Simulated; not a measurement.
**Pressure against volume in AlGa₃N₂**

The cell was found from a proposed guess, not taken from experiment.

Level of theory: DFT PBE, scalar-relativistic, plane waves, PAW. Cutoff 420 eV, Γ-centred 12×12×4 mesh (6-atom cell), Gaussian smearing of 0.10 eV, no spin polarisation.

```
Al Ga N
1.0
     3.22036    0.00000    0.00000
    -1.61018    2.78892    0.00000
     0.00000    0.00000    9.35713
Al Ga N
1 3 2
Cartesian
  0.0000 1.8593 2.3833
  0.0000 0.0000 9.1454
  1.6102 0.9296 4.9271
  0.0000 0.0000 6.6454
  0.0000 1.8593 0.4900
  1.6102 0.9296 2.9549
```

The cell was set to several volumes, with shape and atoms relaxed at each where symmetry leaves them free. Pressure is positive in compression, and energies count from the lowest row. No row has a gap on its mesh.

```
row  V (Å³/atom)  P (GPa)  ΔE (meV/atom)
  1       12.326    19.36           90.7
  2       12.746    13.30           48.1
  3       13.166        ?              ?
  4       13.586     3.74            4.7
  5       14.007     0.01            0.0
  6       14.427    -3.09            4.3
  7       14.847    -5.61           15.9
  8       15.407    -8.43           40.6
```

Question: Find B = −V·ΔP/ΔV from rows 4 and 6 and from rows 1 and 2, and from the two its slope B′ and its value B0 at zero pressure.

Answer: Rows 4 and 6 give −(13.586 + 14.427)/2 × (-3.09 − (3.74))/(14.427 − 13.586) = 113.8 GPa at a mean pressure of 0.33 GPa. Rows 1 and 2 give −(12.326 + 12.746)/2 × (13.30 − (19.36))/(12.746 − 12.326) = 180.9 GPa at a mean pressure of 16.33 GPa. So B′ = (180.9 − 113.8)/(16.33 − (0.33)) = 4.19 and B0 = 113.8 − 4.19 × (0.33) = 112.4 GPa. A third-order Birch–Murnaghan fit to all the energies gives B0 = 112.0 GPa and B′ = 4.8.

Question: Estimate the pressure and energy of row 3.

Answer: From row 5, V0 = 14.007 × (1 + (0.01)/112.4) = 14.008 Å³/atom. Murnaghan's form P = (B0/B′)·[(V0/V)^B′ − 1] gives (112.4/4.19) × [(14.008/13.166)^4.19 − 1] = 7.96 GPa; the computed pressure is 8.14 GPa, so the estimate is off by -0.18 GPa. The work of compression from row 4, with the mean of the two pressures, gives ΔE = 4.7 + (7.96 + 3.74)/2 × (13.586 − 13.166)/160.2 × 1000 = 20.0 meV/atom (1 eV/Å³ = 160.2 GPa); the computed value is 20.1 meV/atom.

All volumes keep the k mesh of the relaxed cell. Symmetry constrained the relaxation, so the result can be a saddle point.

Wall times with 6 atoms in the input, where recorded: PBE fixed-volume relaxation (7 runs), 58 s to 1.8 min each; PBE cell relaxation (2 runs), 20 s to 2.1 min each. They ran on one thread of Intel Xeon at 2.7 GHz. Launch command: `dft run input.yaml --threads 1 --pin off --max-ram 2560MiB --backend cpu --events-out ev --progress --plain --runs-dir out`. This isn't a like-for-like benchmark. The hosts were shared, and the program was a development build.
